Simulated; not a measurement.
## Si4W: a bulk modulus from differences

It was reached by relaxing an invented guess, and it needn't be the stable form of this composition.

Method: DFT PBE, scalar-relativistic, plane waves, PAW. Plane waves to 420 eV, a 6×6×6 mesh through Γ for the 10-atom cell and 0.10 eV Gaussian smearing; no spin polarisation.

```cif
data_structure
_symmetry_space_group_name_H-M 'Ccce:1'
_symmetry_Int_Tables_number 68
_cell_length_a 6.3044
_cell_length_b 7.5662
_cell_length_c 6.2378
_cell_angle_alpha 90.000
_cell_angle_beta 90.000
_cell_angle_gamma 90.000
_cell_volume 297.54
loop_
_atom_site_label
_atom_site_type_symbol
_atom_site_symmetry_multiplicity
_atom_site_Wyckoff_symbol
_atom_site_fract_x
_atom_site_fract_y
_atom_site_fract_z
_atom_site_occupancy
Si1 Si 16 i 0.63260 0.12866 0.14056 1
W1 W 4 a 0.00000 0.00000 0.00000 1
```

The cell was set to several volumes, with shape and atoms relaxed at each where symmetry leaves them free. Pressure is positive in compression, and energies count from the lowest row. No row has a gap on its mesh.

```csv
row,V (Å³/atom),P (GPa),ΔE (meV/atom)
1,13.092,23.71,118.0
2,13.538,16.23,62.6
3,13.985,?,?
4,14.431,4.56,6.2
5,14.877,-0.01,0.0
6,15.323,-3.83,5.5
7,15.770,-6.98,20.7
8,16.365,-10.22,53.0
```

Question: Find B = −V·ΔP/ΔV from rows 4 and 6 and from rows 1 and 2, and from the two its slope B′ and its value B0 at zero pressure.

Answer: Rows 4 and 6 give −(14.431 + 15.323)/2 × (-3.83 − (4.56))/(15.323 − 14.431) = 139.9 GPa at a mean pressure of 0.36 GPa. Rows 1 and 2 give −(13.092 + 13.538)/2 × (16.23 − (23.71))/(13.538 − 13.092) = 223.3 GPa at a mean pressure of 19.97 GPa. So B′ = (223.3 − 139.9)/(19.97 − (0.36)) = 4.25 and B0 = 139.9 − 4.25 × (0.36) = 138.4 GPa. A third-order Birch–Murnaghan fit to all the energies gives B0 = 137.6 GPa and B′ = 4.7.

Question: Estimate the pressure and energy of row 3.

Answer: From row 5, V0 = 14.877 × (1 + (-0.01)/138.4) = 14.876 Å³/atom. Murnaghan's form P = (B0/B′)·[(V0/V)^B′ − 1] gives (138.4/4.25) × [(14.876/13.985)^4.25 − 1] = 9.78 GPa; the computed pressure is 9.94 GPa, so the estimate is off by -0.16 GPa. The work of compression from row 4, with the mean of the two pressures, gives ΔE = 6.2 + (9.78 + 4.56)/2 × (14.431 − 13.985)/160.2 × 1000 = 26.2 meV/atom (1 eV/Å³ = 160.2 GPa); the computed value is 26.3 meV/atom.

Spin–orbit coupling, which can matter for W, is left out. All volumes keep the k mesh of the relaxed cell. A later test with randomly moved atoms came back to the same energy, though modes that don't fit the test's cell weren't probed.

Si4W stiffens steadily on compression and softens on expansion, with the pressure curve steepening at every step towards smaller volume. Shorter contacts raise the Pauli repulsion between filled shells faster than the bonding can offset it. The zero-pressure modulus lies between those of elemental silicon and tungsten, and much nearer silicon's. This is plausible for a silicon-rich framework in which W d–Si p bonding probably adds stiffness, while the many silicon atoms dilute tungsten's strong d-band cohesion.

The low pressure estimate for row 3 has a simple origin. B′ itself normally falls under compression, so a slope averaged up to 19.97 GPa is smaller than the initial one, as the fitted 4.7 against 4.25 suggests. Murnaghan's form with the averaged slope then makes the crystal slightly too soft at moderate compression. The energy suffers less because the pressure error is halved in the mean, and the straight-line integration of a convex curve errs the other way. The smooth equation of state doesn't show that Si4W would resist decomposition into tungsten disilicide and silicon.

Wall times with 10 atoms in the input, where recorded: PBE cell relaxation (2 runs), 59 to 97 s each; PBE fixed-volume relaxation (7 runs), 74 s to 1.9 min each. They ran on one thread of Arm Neoverse V2. Launch command: `dft run input.yaml --threads 1 --pin off --max-ram 2560MiB --backend cpu --events-out ev --progress --plain --runs-dir out`. Each time covers all that its run computed. The hosts were shared with other jobs. The program was a development build.
